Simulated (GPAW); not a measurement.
# AlCl (Fm-3m) in GPAW: single point with LDA

Aim: the single point of AlCl with LDA.

All numbers are computed with GPAW 26.7.0; they aren't measurements. Logs are shortened: lines on timing, memory, paths and dates and some standing lists are left out, and cuts for length are marked. The log counts tension as positive stress, the text compression.

## Step 1: Starting point

Symmetry: Fm-3m, No. 225, cubic system. Conventional cell: a = 5.697 Å, b = 5.697 Å, c = 5.697 Å, α = 90.00°, β = 90.00°, γ = 90.00°. Al (site symmetry m-3m) has 6 Cl at 2.85 Å as nearest neighbours. Around Cl (site symmetry m-3m) lie 6 Al at 2.85 Å.

The cell was built by a generator and needn't be a form met in nature.

## Step 2: Single point, LDA

The input, run.py:

```python
from ase import Atoms
from ase.dft.bandgap import bandgap
from ase.io import write
from ase.units import GPa
from gpaw import GPAW, PW

atoms = Atoms(['Al', 'Cl'],
              cell=[[0.0, 2.84863476, 2.84863476],
                    [2.84863476, 0.0, 2.84863476],
                    [2.84863476, 2.84863476, 0.0]],
              scaled_positions=[[0.5, 0.5, 0.5],
                                [0.0, 0.0, 0.0]],
              pbc=True)

calc = GPAW(mode=PW(400),
            xc='LDA',
            kpts={'size': (7, 7, 7), 'gamma': True},
            occupations={'name': 'fermi-dirac', 'width': 0.05},
            nbands=13,
            maxiter=120,
            txt='gpaw.txt')
atoms.calc = calc
energy = atoms.get_potential_energy()
forces = atoms.get_forces()
stress = atoms.get_stress()
calc.write('gs.gpw')
write('result.traj', atoms)
print(f'Energy: {energy:.6f} eV')
print('Forces (eV/A):')
print(forces.round(4))
print('Stress (GPa):', (stress / GPa).round(3))
print('Fermi level:', round(calc.get_fermi_level(), 4), 'eV')
print(f'Gap: {bandgap(calc)[0]:.4f} eV, direct: {bandgap(calc, direct=True)[0]:.4f} eV')
```

Potentials or basis: the program's PAW data sets (release 1.2.1) made for this functional, pw.

Started as:

```bash
$ OMP_NUM_THREADS=1 python run.py
```

gpaw.txt:

```text
__  _  _
 | _ |_)|_||  |
 |__||  | ||/\| - 26.7.0

Input parameters:
  mode=PW(ecut=400.0),
  kpts=MonkhorstPack(size=(7, 7, 7), gamma=True),
  maxiter=120,
  nbands=13,
  occupations=Occupations(name='fermi-dirac', width=0.05),
  xc=XC(name='LDA')

Diagonalizing LCAO Hamiltonian
Converting LCAO to pw mode

                Al

       Cl

Atoms  # Å, Bohr magnetons
|   | symbol |        x |        y |        z |    initial magnetic moments |
|---|--------|----------|----------|----------|-----------------------------|
| 0 |     Al | 2.848635 | 2.848635 | 2.848635 | ( 0.0000,  0.0000,  0.0000) |
| 1 |     Cl | 0.000000 | 0.000000 | 0.000000 | ( 0.0000,  0.0000,  0.0000) |

Unit cell  # Å
| periodic |        x |        y |        z |  lengths |    angles |
|----------|----------|----------|----------|----------|-----------|
|      yes | 0.000000 | 2.848635 | 2.848635 | 4.028578 | 60.000000 |
|      yes | 2.848635 | 0.000000 | 2.848635 | 4.028578 | 60.000000 |
|      yes | 2.848635 | 2.848635 | 0.000000 | 4.028578 | 60.000000 |

Number of symmetries: 48
Symmetry operations  # r_c * U_cc + t_c -> r_c
|    | kind |            matrix            |
|----|------|------------------------------|
|  0 |  σ   |  1, 0, 0,  1, 0,-1,  1,-1, 0 |
|  1 |  C2  |  1, 0, 0,  1,-1, 0,  1, 0,-1 |
|  2 |  E   |  1, 0, 0,  0, 1, 0,  0, 0, 1 |
|  3 |  σ   |  1, 0, 0,  0, 0, 1,  0, 1, 0 |
|  4 |  C4  |  1, 0,-1,  1, 0, 0,  1,-1, 0 |
|  5 |  S6  |  1, 0,-1,  1,-1, 0,  1, 0, 0 |
|  6 |  σ   |  1, 0,-1,  0, 1,-1,  0, 0,-1 |
|  7 |  C3  |  1, 0,-1,  0, 0,-1,  0, 1,-1 |
|  8 |  S6  |  1,-1, 0,  1, 0, 0,  1, 0,-1 |
|  9 |  C4  |  1,-1, 0,  1, 0,-1,  1, 0, 0 |
| 10 |  C3  |  1,-1, 0,  0,-1, 1,  0,-1, 0 |
| 11 |  σ   |  1,-1, 0,  0,-1, 0,  0,-1, 1 |
| 12 |  σ   |  0, 1, 0,  1, 0, 0,  0, 0, 1 |
| 13 |  C4  |  0, 1, 0,  0, 1,-1, -1, 1, 0 |
| 14 |  C3  |  0, 1, 0,  0, 0, 1,  1, 0, 0 |
| 15 |  S6  |  0, 1, 0, -1, 1, 0,  0, 1,-1 |
| 16 |  C2  |  0, 1,-1,  1, 0,-1,  0, 0,-1 |
| 17 |  σ   |  0, 1,-1,  0, 1, 0, -1, 1, 0 |
| 18 |  S4  |  0, 1,-1,  0, 0,-1,  1, 0,-1 |
| 19 |  C4  |  0, 1,-1, -1, 1, 0,  0, 1, 0 |
| 20 |  C3  |  0, 0, 1,  1, 0, 0,  0, 1, 0 |
| 21 |  σ   |  0, 0, 1,  0, 1, 0,  1, 0, 0 |
| 22 |  S6  |  0, 0, 1,  0,-1, 1, -1, 0, 1 |
| 23 |  C4  |  0, 0, 1, -1, 0, 1,  0,-1, 1 |
| 24 |  S4  |  0, 0,-1,  1, 0,-1,  0, 1,-1 |
| 25 |  C3  |  0, 0,-1,  0, 1,-1,  1, 0,-1 |
| 26 |  C2  |  0, 0,-1,  0,-1, 0, -1, 0, 0 |
| 27 |  S6  |  0, 0,-1, -1, 0, 0,  0,-1, 0 |
| 28 |  S4  |  0,-1, 1,  1,-1, 0,  0,-1, 0 |
| 29 |  C4  |  0,-1, 1,  0, 0, 1, -1, 0, 1 |
| 30 |  C2  |  0,-1, 1,  0,-1, 0,  1,-1, 0 |
| 31 |  σ   |  0,-1, 1, -1, 0, 1,  0, 0, 1 |
| 32 |  C3  |  0,-1, 0,  1,-1, 0,  0,-1, 1 |
| 33 |  S6  |  0,-1, 0,  0, 0,-1, -1, 0, 0 |
| 34 |  S4  |  0,-1, 0,  0,-1, 1,  1,-1, 0 |
| 35 |  C2  |  0,-1, 0, -1, 0, 0,  0, 0,-1 |
| 36 |  C2  | -1, 1, 0,  0, 1, 0,  0, 1,-1 |
| 37 |  S6  | -1, 1, 0,  0, 1,-1,  0, 1, 0 |
| 38 |  S4  | -1, 1, 0, -1, 0, 1, -1, 0, 0 |
| 39 |  C3  | -1, 1, 0, -1, 0, 0, -1, 0, 1 |
| 40 |  S6  | -1, 0, 1,  0, 0, 1,  0,-1, 1 |
| 41 |  C2  | -1, 0, 1,  0,-1, 1,  0, 0, 1 |
| 42 |  C3  | -1, 0, 1, -1, 1, 0, -1, 0, 0 |
| 43 |  S4  | -1, 0, 1, -1, 0, 0, -1, 1, 0 |
| 44 |  C2  | -1, 0, 0,  0, 0,-1,  0,-1, 0 |
| 45 |  i   | -1, 0, 0,  0,-1, 0,  0, 0,-1 |
| 46 |  σ   | -1, 0, 0, -1, 1, 0, -1, 0, 1 |
| 47 |  C2  | -1, 0, 0, -1, 0, 1, -1, 1, 0 |

BZ-sampling:
  Number of BZ points: 343
  Number of IBZ points: 20

  Monkhorst-Pack size: [7, 7, 7]
  Monkhorst-Pack shift: [0, 0, 0]

K-points  # in reciprocal-cell coordinates
|     |                                coordinates |     weight |
|-----|--------------------------------------------|------------|
|   0 | (  0.00000000,   0.00000000,   0.00000000) | 0.00291545 |
|   1 | (  0.14285714,   0.14285714,   0.00000000) | 0.01749271 |
|   2 | (  0.14285714,   0.14285714,   0.14285714) | 0.02332362 |
|   3 | (  0.28571429,   0.14285714,   0.14285714) | 0.03498542 |
|   4 | (  0.28571429,   0.28571429,   0.00000000) | 0.01749271 |
|   5 | (  0.28571429,   0.28571429,   0.14285714) | 0.06997085 |
|   6 | (  0.28571429,   0.28571429,   0.28571429) | 0.02332362 |
|   7 | (  0.42857143,  -0.28571429,  -0.28571429) | 0.03498542 |
|   8 | (  0.42857143,   0.28571429,  -0.42857143) | 0.13994169 |
|   9 | (  0.42857143,   0.28571429,  -0.28571429) | 0.06997085 |
| ... |                                            |            |
|  19 | (  0.42857143,   0.42857143,   0.42857143) | 0.02332362 |

Plane wave coefficients: 869
Cutoff: 400.0 eV

Spin-components: 1 (collinear spins)
Bands:           13
Projectors:      10
Spin-degeneracy: 2
Datatype:        complex128

Parallelization:
  kpt:    1
  domain: 1
  band:   1

Density:
  Valence electrons: 10.0
  Components: 1
  Grid points: [20 20 20]
  Charge: 0.0  # |e|

Potential:
  Grid points: [20 20 20]

species:
  Al:
    name:    Aluminium
    Z:       13.0
    valence: 3
    core:    10
    charge:  0.0  # [|e|]
    compensation charges:
      type: gauss
      rc: 0.34  # [Å]
      lmax: 2
    cutoffs:
      filter: 1.91  # [Å]
      core: 2.36  # [Å]
    projectors
    | kind |    occ | energy [eV] | rcut [Å] |
    |------|--------|-------------|----------|
    |   3s |  2.000 |      -7.830 |    1.085 |
    |   3p |  1.000 |      -2.783 |    1.085 |
    |    s |        |      19.382 |    1.085 |
    |    p |        |      24.428 |    1.085 |
    |    d |        |       0.000 |    1.085 |

    Using partial waves for Al as LCAO basis

  Cl:
    name:    Chlorine
    Z:       17.0
    valence: 7
    core:    10
    charge:  0.0  # [|e|]
    compensation charges:
      type: gauss
      rc: 0.25  # [Å]
      lmax: 2
    cutoffs:
      filter: 1.40  # [Å]
      core: 1.49  # [Å]
    projectors
    | kind |    occ | energy [eV] | rcut [Å] |
    |------|--------|-------------|----------|
    |   3s |  2.000 |     -20.688 |    0.794 |
    |   3p |  5.000 |      -8.701 |    0.794 |
    |    s |        |       6.523 |    0.794 |
    |    p |        |      18.511 |    0.794 |
    |    d |        |       0.000 |    0.794 |

    Using partial waves for Cl as LCAO basis

Reference energy: -19097.550941  # eV

eigensolver:
  PPCG
  Converge bands: occupied
  niter=2

density mixing:
  MSR1-Mixer
  Pratt-step length: 0.05
  Maximum mixing coefficient: 0.75
  Old densities: 10
  SVD Regularization: 0.005
  Good broyden scale: 1.0
  Trust region scale: 1.0
  Backstep threshold: 4.0
  History deletion threshold: 6.0
  Fourier metric: weight=20.0, sigma=0.015

occupation numbers:
  Fermi-Dirac:
    width: 0.0500  # eV

poisson solver:
  ecut: 3200.0  # eV

xc functional:
  name: None

convergence criteria:
- Maximum [total energy] change in last 3 cyles: 0.0005 eV / valence electron
- Maximum integral of absolute [dens]ity change: 0.0001 electrons / valence electron
- Maximum integral of absolute [eigenst]ate change: 4e-08 eV^2 / valence electron
maximum number of iterations: 120

SCF iterations
|iter     | |      energy | eigst |  dens |
|---------|-|-------------|-------|-------|
|iter:   1| |   -6.949078 | -0.30 |       |
|iter:   2| |   -6.946553 | -2.30 | -1.34 |
|iter:   3| |   -6.917427 | -3.02 | -1.38 |
|iter:   4| |   -6.917072 | -4.40 | -1.93 |
|iter:   5| |   -6.917047c| -5.25 | -2.49 |
|iter:   6| |   -6.917047c| -6.44 | -3.32 |
|iter:   7| |   -6.917047c| -7.94c| -4.04c|

Converged in 7 steps
Energy contributions relative to reference atoms: (reference = -19097.550941)

Energy contributions:
  Kinetic:           9.366218
  Coulomb:          -8.622577
  Zero:             -0.006517
  External:          0.000000
  Xc:               -7.654153
  Entropy:          -0.000035
  Spinorbit:         0.000000
  ----------------------------
  Free energy:      -6.917064
  Extrapolated:     -6.917047

dipole moment: (-21.368567, -21.368567, -21.368567)  # |e|*Ang

Fermi level: 4.867
Eigenvalues  # (at kpt = [0.000, 0.000, 0.000])
| band index |      eig [eV] | occ [0-2] |
|------------|---------------|-----------|
|          0 |       -12.424 |     2.000 |
|          1 |         0.074 |     2.000 |
|          2 |         0.074 |     2.000 |
|          3 |         0.074 |     2.000 |
|          4 |         0.681 |     2.000 |
|          5 |         9.978 |     0.000 |
|          6 |         9.978 |     0.000 |
|          7 |         9.978 |     0.000 |
|          8 |        10.153 |     0.000 |
|          9 |        10.153 |     0.000 |
|         10 |        10.153 |     0.000 |
|         11 |        11.745 |     0.000 |
|         12 |        11.747 |     0.000 |

Gap: 0.824 eV
Transition (v -> c):
  (s=0, k=13, n=4, [0.43, 0.43, -0.43]) -> (s=0, k=13, n=5, [0.43, 0.43, -0.43])
No difference between direct/indirect transitions

Forces  # eV/Ang
|       x |        y |        z |
|---------|----------|----------|
| 0.00000 | -0.00000 |  0.00000 |  # Al   0
| 0.00000 | -0.00000 | -0.00000 |  # Cl   1

Stress tensor  # eV/Ang^3
|         x |         y |         z |
|-----------|-----------|-----------|
| -0.013921 |  0.000000 |  0.000000 |
|  0.000000 | -0.013921 |  0.000000 |
|  0.000000 |  0.000000 | -0.013921 |

# Writing to gs.gpw (mode='')
```

Wall time 4.6 s (1 thread of Arm Neoverse V1, shared host); peak memory 0.12 GiB.

These settings aren't checked as converged: the numbers below hold their error.

What came out:

```yaml
Free_energy: -6.9171 eV
Pressure: 2.2 GPa
Band_gap_on_the_k_mesh: 0.82 eV, direct
```

Caveat: the cutoff is short for stress and forces, so pressures can be off by a GPa or more; an odd mesh through Γ misses points on the zone boundary, where band edges often lie.
